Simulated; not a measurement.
**Formation energy of Ba₂N**

```
Ba N
1.0
     2.00474    1.15744    7.61886
    -2.00474    1.15744    7.61886
     0.00000   -2.31488    7.61886
Ba N
2 1
Direct
  0.26798 0.26798 0.26798
  0.73202 0.73202 0.73202
  0.00000 0.00000 0.00000
```

The cell comes from a relaxation on PAW files under the same functional, begun from a database entry that needn't be the ground state.

All numbers are PBE results (scalar-relativistic) from the program, with a Γ-centred 7×7×7 k mesh, Fermi–Dirac smearing of 0.02 eV, no spin polarisation. Methods: LAPW: all electrons, basis error target 0.5 meV/atom; PAW: frozen-core files, cutoff 420 eV; crystal datasets: all electrons, by PAW datasets that the program makes for each cell.

The elements are taken as Ba bcc, N N2 gas, each relaxed on PAW files under the same functional and computed by the same method as the compound; zero-point and thermal terms are left out.

Spin–orbit coupling is left out, which matters for the heavy atoms.

**Question.** What is the formation energy by LAPW, and how far do the other methods lie from it?

**Answer.** -0.434 eV/atom; PAW -2.0 meV/atom; crystal datasets 0.0 meV/atom. The compound is bound against these elements; other compounds of the system weren't compared.

**Question.** Give the LAPW value for one formula unit in kJ/mol.

**Answer.** -0.434 eV/atom × 3 atoms × 96.485 kJ/(mol·eV) = -125.6 kJ/mol, at zero temperature and without zero-point motion.

Time and hardware: 3 timed runs behind this (inputs of 3 atoms) needed 8.3 to 70 s of wall time each, on one thread of Arm Neoverse V1. Launch command: `dft run input.yaml --threads 1 --pin off --max-ram 3072MiB --backend cpu --events-out ev --progress --plain --runs-dir out`. The hosts were shared with other jobs. The program was a development build.
